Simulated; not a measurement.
# Te2W: the cost of one run

Computed with an electronic-structure code (DFT PBE+D3(BJ), scalar-relativistic, plane waves, PAW, and further levels as typed in the inputs, unless a step's input says otherwise).

## 1. Starting point

It takes space group Pm (No. 6, monoclinic). The conventional cell has a = 6.249 Å, b = 3.477 Å, c = 19.141 Å, α = 90.00°, β = 90.00°, γ = 90.00°. Te (site symmetry m) has 3 W at 2.70 to 2.71 Å in its first shell of neighbours. Te (site symmetry m) has 3 W at 2.80 Å in its first shell of neighbours. W (site symmetry m) has 6 Te at 2.70 to 2.80 Å and 2 W at 2.85 Å in its first shell of neighbours. Te (site symmetry m) has 3 W at 2.70 Å in its first shell of neighbours.

Structure file:

```cif
data_structure
_symmetry_space_group_name_H-M 'P 1'
_symmetry_Int_Tables_number 1
_cell_length_a 3.4770
_cell_length_b 6.2490
_cell_length_c 19.1412
_cell_angle_alpha 90.000
_cell_angle_beta 90.000
_cell_angle_gamma 90.000
_cell_volume 415.90
loop_
_atom_site_label
_atom_site_type_symbol
_atom_site_fract_x
_atom_site_fract_y
_atom_site_fract_z
_atom_site_occupancy
Te1 Te 0.50000 0.70155 0.39183 1
Te2 Te 0.00000 0.20722 0.42408 1
W1 W 0.00000 0.60062 0.49448 1
W2 W 0.50000 0.96020 0.50562 1
Te3 Te 0.50000 0.35369 0.57586 1
Te4 Te 0.00000 0.85761 0.60817 1
```

## 2. Relaxing the atoms: Te4W2 sheet, no spin

File input.yaml:

```yaml
crystal:
  lattice:
    - [3.477, 0.0, 0.0]
    - [0.0, 6.249, 0.0]
    - [0.0, 0.0, 19.14119756]
  atoms:
    - { symbol: Te, position: [0.5, 0.70155, 0.3918250139] }
    - { symbol: Te, position: [0.0, 0.20722, 0.424077579] }
    - { symbol: W, position: [0.0, 0.60062, 0.4944781031] }
    - { symbol: W, position: [0.5, 0.9602, 0.5056244255] }
    - { symbol: Te, position: [0.5, 0.35369, 0.5758565098] }
    - { symbol: Te, position: [0.0, 0.85761, 0.6081749861] }
scf:
  occupations: { method: gaussian, width: 0.05 }
output:
  forces: true
  stress: false
  write_density: true
  write_potential: true
  elf: true
  volumetric_format: npy
kpoints:
  mp_grid: { grid: [12, 7, 1] }
efield:
  axis: 3
  dipole_correction: true
hamiltonian:
  xc: pbe
  dispersion: d3bj
relax:
  f_tol: 0.02
  max_steps: 120
```

Command:

```bash
> dft run input.yaml --threads 8 --pin off --max-ram 23552MiB --backend cpu --events-out ev --progress --plain --runs-dir out
```

**Question.** How long does this run take on 8 threads of Intel Xeon 6975P-C (Granite Rapids), shared host, and how much memory does it need?

About 22 s, with a peak of 1.7 GiB.
